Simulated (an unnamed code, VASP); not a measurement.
# InO: VASP beside the unnamed code

```
In O
1.0
     3.55141    0.00000    0.00000
    -1.77570    3.07561    0.00000
     0.00000    0.00000   25.91362
In O
1 1
Direct
  0.00000 0.00000 0.32019
  0.66667 0.33333 0.29725
```

Change from the starting cell: species swapped into a sheet of the SnN type.

Alike in both runs: functional PBE; k mesh 18 × 18 × 1; occupations gaussian, width 0.1 eV; no spin polarisation.

The unnamed code relaxed the structure, and its values are those at the end. VASP's run is a single point on that final structure, the one shown.

|  | VASP | unnamed code |
| --- | --- | --- |
| version | VASP 6.6.1 | unnamed code |
| potentials or method | VASP PAW PBE potentials, release 64 (In_d, O) | scalar-relativistic, plane waves, PAW |
| plane-wave cutoff (eV) | 520 | 420 |
| valence electrons in the cell | 19 | 19 |

The unnamed code gave:

* gap on the k mesh at the Fermi level (eV): none
* rms of the force components (eV/Å): 0.001

Question: Which values does VASP return?

Answer: gap on the k mesh at the Fermi level (eV): none; rms of the force components (eV/Å): 0.014.

A gap of «none» marks a metal or a gap that the smearing closes. The unnamed code warned: «xc_potential_rough_in_thin_density».

Caveats: an odd number of electrons without spin polarisation forces a metal; a magnetic or distorted state may lie lower.

Time and hardware:

|  | VASP | unnamed code |
| --- | --- | --- |
| wall time | not given | 51 s |
| run on | 1 core | 1 thread |
| processor | AMD EPYC 7R13 (Zen 3) | Intel Xeon 6975P-C (Granite Rapids) |
| launch command | `mpirun -np 1 vasp_std > vasp.out` | `dft run input.yaml --threads 1 --pin off --max-ram 2048MiB --backend cpu --events-out ev --progress --plain --runs-dir out` |

Each run was timed once on a host shared with other jobs, which can slow it. The unnamed code's time covers its whole relaxation, of 5 steps. The unnamed code was a development build. These times show the scale of the cost.
